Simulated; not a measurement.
Start of a relaxation of Be₃Te₂Se:

```
Be Te Se
1.0
     3.76700    0.00000    0.00000
    -1.88350    3.26232    0.00000
     0.00000    0.00000    9.22700
Be Te Se
3 2 1
Direct
  0.33333 0.66667 0.58333
  0.00000 0.00000 0.25000
  0.66667 0.33333 0.91667
  0.33333 0.66667 0.33333
  0.66667 0.33333 0.66667
  0.00000 0.00000 0.00000
```

All numbers below come from an electronic-structure code, DFT PBE, scalar-relativistic, plane waves, PAW. Cutoff 420 eV, Gaussian smearing, Γ-centred meshes. Cell and atoms relax first on a coarse mesh, the cell is then made exact in the group found at 0.06 to 0.08 Å, and last on a converged mesh; the steps can't lower the symmetry of their start. No spin polarisation.

A guess keeps its type if space group and coordination stay and the shape of the cell changes little (axis ratios within about 15 %, angles within 6°); the volume may change.

Q: Will the relaxed cell still be of the starting type?

A: It keeps its type. The symmetry stays P3m1 (No. 156). The volume per atom grows by 10.7 %, from 18.9 to 20.9 Å³. The shortest distance goes from 2.31 Å (Be–Se and Be–Te) to 2.24 Å (Be–Se). The ratio c/a of the conventional cell changes by a factor of 1.00. Counting neighbours within 15 % of an atom's shortest distance, the start has Be 4, Se 4, Te 4 and the end Be 4, Se 4, Te 4.

Energies over the elements count from the elements' standard structures at the same level, with no fitted energy shifts.

Q: At what energy does it end?

A: −0.469 eV/atom.

The last run used a 12×12×4 mesh (in the run's order of axes) for its 6-atom cell and Gaussian smearing of 0.02 eV. These runs have no spin–orbit coupling, which can matter for Te. The reference forms of Se and Te are held partly by dispersion forces, which this level lacks. Symmetry constrained the relaxation, so the result can be a saddle point. Another cell of the same search, in Imm2, lies 13 meV/atom lower, so this cell isn't the stable form at this level.

Cost: 3 of the runs behind this (PBE cell relaxation; inputs of 6 atoms) took 8.2 to 71 s of wall time each, on one thread of Intel Xeon 6975P-C (Granite Rapids). Launch command: `dft run input.yaml --threads 1 --pin off --max-ram 2560MiB --backend cpu --events-out ev --progress --plain --runs-dir out`. The hosts were shared with other jobs. The program was a development build.
